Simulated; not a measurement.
BaO built on the rocksalt prototype, relaxed with r2SCAN in a PAW code: the symmetry is Fm-3m (No. 225, cubic); conventional cell a = 5.544 Å, 21.30 Å³ an atom. Ba is surrounded by 6 O at 2.77 Å; O is surrounded by 6 Ba at 2.77 Å. It was then strained (epitaxial in the plane normal to [111]), atoms relaxed again within the symmetry left. Unstrained, HSE06 gives 3.322 eV (X, 6×6×6 mesh), and the band edges keep their places in every row. The normal direction was relaxed to zero stress. Only one sign of strain is shown, since it lowers the symmetry, and equivalent edge states can then move with another slope on the other side. Stress is positive in compression. The values are computed, spin-unpolarised, and not measurements.

Axes as in this cell:
```xyz
2
Lattice="0.0000 2.7719 2.7719 2.7719 0.0000 2.7719 2.7719 2.7719 0.0000" Properties=species:S:1:pos:R:3 pbc="T T T"
Ba    0.0000    0.0000    0.0000
O     2.7719    2.7719    2.7719
```

```csv
strain (%),ε,"ΔE_g, HSE06 (eV)","Δin-plane stress (σ_xx − σ_xy), r2SCAN (GPa)"
+1.0,+0.0100,+0.036,-1.26
+1.5,+0.0150,+0.054,-1.88
+2.0,+0.0200,+0.070,-2.46
+3.9,+0.0390,+0.124,-4.57
```

Task: Fit ΔE_g = a x + b x² to these rows by least squares, with x = ε.

Result: The normal equations take Σx² = 2.246e-03, Σx³ = 7.169e-05, Σx⁴ = 2.534e-06, ΣxΔE = 7.406e-03 and Σx²ΔE = 2.324e-04, and give a = +3.82 eV, b = -16.5 eV; the largest residual is 0.001 eV.

Task: Fit the change of in-plane stress (σ_xx − σ_xy) in the same way.

Result: Δin-plane stress (σ_xx − σ_xy) = -129.6 x + (318) x² GPa. The slope, 130 GPa, is the biaxial modulus of the film.

Task: Predict the withheld row at +3.0 % (x = +0.0300).

Result: ΔE_g ≈ +3.82 × (+0.0300) + (-16.5) × (+0.0300)² = +0.100 eV, and Δin-plane stress (σ_xx − σ_xy) ≈ -3.60 GPa. The runs give +0.100 eV and -3.60 GPa, off by 0.000 eV and 0.00 GPa.

Spin-orbit coupling is left out.

Wall times with 2 atoms in the input: r2SCAN single point (6 runs), 1.7 to 9.9 s each on 2 to 4 threads; HSE06 single point (6 runs), 33 s to 4.1 min each on 2 to 4 threads, plus one NVIDIA H100 GPU for 2 of the runs. They ran on 2 to 4 threads of AMD EPYC 7R13 (Zen 3), where recorded, plus one NVIDIA H100 GPU for 2 of the runs. The times give a sense of scale, and aren't a controlled comparison. Some hosts were shared, and the program was a development build.
